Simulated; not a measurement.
This guess for CaCoC6N6 is about to be relaxed.

```xyz
14
Lattice="0.0000 5.2970 5.2970 5.2970 0.0000 5.2970 5.2970 5.2970 0.0000" Properties=species:S:1:pos:R:3 pbc="T T T"
Ca    5.2970    5.2970    5.2970
Co    0.0000    0.0000    0.0000
C     1.9170    5.2970    5.2970
C     5.2970    1.9170    5.2970
C     5.2970    5.2970    1.9170
C     8.6770    5.2970    5.2970
C     5.2970    8.6770    5.2970
C     5.2970    5.2970    8.6770
N     3.0870    5.2970    5.2970
N     5.2970    3.0870    5.2970
N     5.2970    5.2970    3.0870
N     7.5070    5.2970    5.2970
N     5.2970    7.5070    5.2970
N     5.2970    5.2970    7.5070
```

All numbers below come from an electronic-structure code, DFT PBE, scalar-relativistic, plane waves, PAW. Cutoff 420 eV, Gaussian smearing, Γ-centred meshes. Cell and atoms relax first on a coarse mesh and then on a finer one. In between, the cell is made exact in the group found at 0.06 Å. In metals the finer mesh still leaves noise of several meV/atom or more. The steps can't lower the symmetry of their start. Collinear spin, starting moments Co 3.0 μB.

A guess keeps its type if space group and coordination stay and the shape of the cell changes little (axis ratios within about 15 %, angles within 6°); the volume may change.

Task: Does it keep its structure type, or change into something else?

Result: It keeps its type. The symmetry stays Fm-3m (No. 225). The volume per atom grows by 12.3 %, from 21.2 to 23.9 Å³. The shortest distance stays 1.17 Å (C–N). Counting neighbours within 15 % of an atom's shortest distance, the start has C 1, Ca 6, Co 6, N 1 and the end C 1, Ca 6, Co 6, N 1.

Energies over the elements count from the elements' standard structures at the same level (N₂ as a molecule), with no fitted energy shifts.

Task: At what energy does it end?

Result: +0.18 eV/atom. It can't be a ground state, since the elements alone are lower.

The last run used collinear spin, a 6×6×6 mesh for its 14-atom cell and Gaussian smearing of 0.10 eV. In such compounds of Co a zero gap at this level may well be an artefact, since no Hubbard U is applied. The reference form of C is held partly by dispersion forces, which this level lacks. Another magnetic order may lie lower. A structure relaxed within its symmetry needn't be a true minimum.

Wall times with 14 atoms in the input, where recorded: PBE single point, 23 s; PBE cell relaxation (2 runs), 1.9 to 2.3 min each. They ran on one thread of Intel Xeon Platinum 8488C (Sapphire Rapids). Launch command: `dft run input.yaml --threads 1 --pin off --max-ram 2560MiB --backend cpu --events-out ev --progress --plain --runs-dir out`. The times give a sense of scale, and aren't a controlled comparison. The hosts were shared with other jobs. The program was a development build.
